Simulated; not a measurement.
A surface is cut from this relaxed crystal of LaI2:

```cif
data_structure
_symmetry_space_group_name_H-M 'I4/mmm'
_symmetry_Int_Tables_number 139
_cell_length_a 3.9599
_cell_length_b 3.9599
_cell_length_c 14.6242
_cell_angle_alpha 90.000
_cell_angle_beta 90.000
_cell_angle_gamma 90.000
_cell_volume 229.32
loop_
_atom_site_label
_atom_site_type_symbol
_atom_site_symmetry_multiplicity
_atom_site_Wyckoff_symbol
_atom_site_fract_x
_atom_site_fract_y
_atom_site_fract_z
_atom_site_occupancy
La1 La 2 a 0.00000 0.00000 0.00000 1
I1 I 4 e 0.00000 0.00000 0.36991 1
```

Miller indices refer to the conventional cell of I4/mmm (No. 139), a = 3.960 Å, b = 3.960 Å, c = 14.624 Å, α = 90.00°, β = 90.00°, γ = 90.00°.

The (001) slab of 6 planes, 11.1 Å thick with 15 Å of vacuum as cut; outer planes I (top) and I (bottom).

The calculation used DFT r2SCAN, scalar-relativistic, plane waves, PAW. Cutoff 500 eV; k points 9×9×1 on the computed 6-atom cell (Γ-centred); Gaussian smearing, width 0.10 eV; no spin polarisation. A dipole correction removes the field between periodic images along c.

The cut is weakly bound, and this functional has no dispersion correction.

With the atoms at the bulk's places:

```
Surface energy (mean of both faces) : 0.03 J/m²
Work function                       : 3.88 eV
```

(1) What changes when all atoms relax?

Slabs this thin can still miss converged surface energies by a few hundredths of a J/m² and work functions by about a tenth of an eV.

Spin-orbit coupling is left out, which matters for the bands of heavy elements. Spin polarisation was left out, and a magnetic state may lie lower. The MoSi2 structure is a prototype's; whether LaI2 takes it wasn't checked.

Results:

(1) The energy falls by 0.000 J/m² a face, and the largest move is 0.00 Å.

| Property | Result |
| --- | --- |
| Surface energy (mean of both faces) | 0.03 J/m² |
| Work function | 3.88 eV |

```tsv
plane (bottom to top)	atoms	spacing to next, bulk (Å)	relaxed (Å)	change (%)
1	I	1.902	1.902	0.0
2	La	1.902	1.902	0.0
3	I	3.507	3.507	0.0
4	I	1.902	1.902	0.0
5	La	1.902	1.902	0.0
6	I
```

γ = (E_slab − N·E_bulk)/2A = 0.068 eV / (2 × 15.68 Å²) = 2.2 meV/Å² = 0.03 J/m², with N = 6 atoms. The cut crosses no short bond: it runs through the gap between layers; without a dispersion correction the cost comes out too low.

Wall-clock times, where recorded: r2SCAN single point (2 runs, 3 to 6 atoms), 25 to 50 s each; r2SCAN relaxation (6 atoms), 89 s; r2SCAN cell relaxation (3 atoms), 3.7 min. They ran on 2 threads of Arm Neoverse V2. Launch command: `dft run input.yaml --threads 2 --pin off --max-ram 5632MiB --backend cpu --events-out ev --progress --plain --runs-dir out`. Each time covers all that its run computed. The hosts were shared with other jobs. The program was a development build.
